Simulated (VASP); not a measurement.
# PbTe: band gap with a hybrid functional, by functional

PbTe, Fm-3m (no. 225), 2 atoms in the cell.

| Functional | Gap, path and mesh (eV) | Direct gap, path and mesh (eV) | Gap on the mesh (eV) | Direct gap at Γ (eV) |
|---|---|---|---|---|
| r2SCAN0 | 1.83 | 1.83 | 1.83 | 7.35 |
| r2SCAN50 | 2.71 | 2.71 | 2.71 | 8.88 |
| TPSSh | 1.13 | 1.13 | 1.13 | 6.16 |
| r2SCAN-EpsX | 1.13 | 1.13 | 1.13 | 6.05 |

Limits: Spin-orbit coupling is left out, and with elements this heavy it changes the gap.

## Input of the first row

INCAR.step1:
```
SYSTEM = TePb
ALGO     = Normal         ! electronic algorithm
EDIFF    = 1E-5           ! SCF threshold, eV
ENCUT    = 450            ! plane-wave cutoff, eV
GGA      = PE             ! functional
GGA_COMPAT= .False.      
ISIF     = 2              ! what is computed and relaxed
ISMEAR   = 0              ! smearing method
KPAR     = 4            
LASPH    = .True.         ! aspherical terms in the spheres
LCHARG   = .False.        ! write CHGCAR
LREAL    = .False.        ! projectors in reciprocal space
LWAVE    = .True.         ! write WAVECAR
NBANDS   = 17             ! bands
NELM     = 150            ! most SCF steps
PREC     = Accurate       ! precision mode
SIGMA    = 0.02           ! smearing width, eV
```

INCAR.step2, as INCAR.step1 but for:
```
- EDIFF = 1E-5
- GGA = PE
- LWAVE = .True.
+ AEXX = 0.25
+ EDIFF = 1E-6
+ HFRCUT = -1
+ ISTART = 1
+ LHFCALC = .True.
+ LMIXTAU = .True.
+ LWAVE = .False.
+ METAGGA = R2SCAN
+ PRECFOCK = Fast
```

KPOINTS:
```
k-points
0
Gamma
  6 6 6
```

KPOINTS_OPT:
```
path GXWKGLUWLK,UX
6
line-mode
reciprocal
 0.0000000000  0.0000000000  0.0000000000  G
 0.5000000000  0.0000000000  0.5000000000  X

 0.5000000000  0.0000000000  0.5000000000  X
 0.5000000000  0.2500000000  0.7500000000  W

 0.5000000000  0.2500000000  0.7500000000  W
 0.3750000000  0.3750000000  0.7500000000  K

 0.3750000000  0.3750000000  0.7500000000  K
 0.0000000000  0.0000000000  0.0000000000  G

 0.0000000000  0.0000000000  0.0000000000  G
 0.5000000000  0.5000000000  0.5000000000  L

 0.5000000000  0.5000000000  0.5000000000  L
 0.6250000000  0.2500000000  0.6250000000  U

 0.6250000000  0.2500000000  0.6250000000  U
 0.5000000000  0.2500000000  0.7500000000  W

 0.5000000000  0.2500000000  0.7500000000  W
 0.5000000000  0.5000000000  0.5000000000  L

 0.5000000000  0.5000000000  0.5000000000  L
 0.3750000000  0.3750000000  0.7500000000  K

 0.6250000000  0.2500000000  0.6250000000  U
 0.5000000000  0.0000000000  0.5000000000  X
```

POSCAR:
```
TePb
1.0
    0.0000000000      3.2310000000      3.2310000000
    3.2310000000      0.0000000000      3.2310000000
    3.2310000000      3.2310000000      0.0000000000
Pb Te
1 1
Direct
    0.0000000000      0.0000000000      0.0000000000
    0.5000000000      0.5000000000      0.5000000000
```

Commands (each step's output is kept before the next begins):
```
cat potpaw_PBE.64/Pb_d/POTCAR potpaw_PBE.64/Te/POTCAR > POTCAR
cp INCAR.step1 INCAR
mpirun -np 4 vasp_std > vasp.out
cp INCAR.step2 INCAR
mpirun -np 4 vasp_std > vasp.out
```

Changes of row 3 against the first:
```
(step 2)
- METAGGA = R2SCAN
- AEXX = 0.25
+ METAGGA = TPSS
+ AEXX = 0.1
```

VASP 6.6.1 took 1723 s on 4 cores (Intel Xeon Platinum 8259CL @ 2.50GHz (Skylake/Cascade Lake)), a shared host.
